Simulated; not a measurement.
Method: DFT PBE, scalar-relativistic, plane waves, PAW. All cells share a 420 eV cutoff and Γ-centred k meshes spaced at most about 0.3 Å⁻¹ (about 0.25 or finer for metals, 2π included). No spin polarisation.

Each guess is relaxed in cell and atoms at zero pressure, on a coarse mesh first where it starts far from rest and then on a converged one. The steps can't lower the symmetry of the start, but it can rise. Energies are static (0 K, no zero-point motion).

Two unrelaxed guesses for Ba2TaC2:

Guess 1.

```cif
data_structure
_symmetry_space_group_name_H-M 'P-6m2'
_symmetry_Int_Tables_number 187
_cell_length_a 4.4542
_cell_length_b 4.4542
_cell_length_c 6.9097
_cell_angle_alpha 90.000
_cell_angle_beta 90.000
_cell_angle_gamma 120.000
_cell_volume 118.72
loop_
_atom_site_label
_atom_site_type_symbol
_atom_site_symmetry_multiplicity
_atom_site_Wyckoff_symbol
_atom_site_fract_x
_atom_site_fract_y
_atom_site_fract_z
_atom_site_occupancy
Ba1 Ba 2 i 0.66667 0.33333 0.24661 1
Ta1 Ta 1 a 0.00000 0.00000 0.00000 1
C1 C 2 h 0.33333 0.66667 0.25257 1
```

Guess 2.

```cif
data_structure
_symmetry_space_group_name_H-M 'P-3m1'
_symmetry_Int_Tables_number 164
_cell_length_a 4.0479
_cell_length_b 4.0479
_cell_length_c 7.1100
_cell_angle_alpha 90.000
_cell_angle_beta 90.000
_cell_angle_gamma 120.000
_cell_volume 100.89
loop_
_atom_site_label
_atom_site_type_symbol
_atom_site_symmetry_multiplicity
_atom_site_Wyckoff_symbol
_atom_site_fract_x
_atom_site_fract_y
_atom_site_fract_z
_atom_site_occupancy
Ba1 Ba 2 d 0.66667 0.33333 0.86860 1
Ta1 Ta 1 b 0.00000 0.00000 0.50000 1
C1 C 2 d 0.66667 0.33333 0.22054 1
```

Problem. Which guess leads to the lower structure, and by how much?

Solution. Guess 1 ends lower, by 118 meV/atom. Guess 1: P-6m2 at 23.7 Å³/atom → P-6m2 at 23.3 Å³/atom; Guess 2: P-3m1 at 20.2 Å³/atom → P-3m1 at 22.3 Å³/atom. Counting C atoms around Ba and Ta (those within 1.25 times the shortest such distance or 1.15 times the sum of covalent radii, 1.27 where that leaves under three), the end of guess 1 and the end of guess 2 both have Ba 3, Ta 6. The end of guess 1 holds C–C pairs (shortest 1.62 Å); in the end of guess 2 the shortest C–C distance is 3.05 Å. End of guess 1. Conventional cell: a = 3.623 Å, c = 10.242 Å. Around Ba lie 3 C at 2.88 Å and 3 Ta at 3.49 Å; around Ta lie 6 C at 2.24 Å and 6 Ba at 3.49 Å; C has 1 C at 1.62 Å, 3 Ta at 2.24 Å and 3 Ba at 2.88 Å. End of guess 2. Conventional cell: a = 3.450 Å, c = 10.838 Å. Around Ba lie 3 C at 2.68 Å, 6 Ba at 3.45 Å and 3 Ta at 3.56 Å; Ta has 6 C at 2.30 Å, 6 Ta at 3.45 Å and 6 Ba at 3.56 Å; C is surrounded by 3 Ta at 2.30 Å and 3 Ba at 2.68 Å.

Ends held by symmetry can be saddle points. Even the lowest of the cells shown lies +0.14 eV/atom against the elements. Spin–orbit coupling, which can matter for Ta, is left out. Some structure types and database cells were kept out of the candidates from the start, so a known form may be missing.
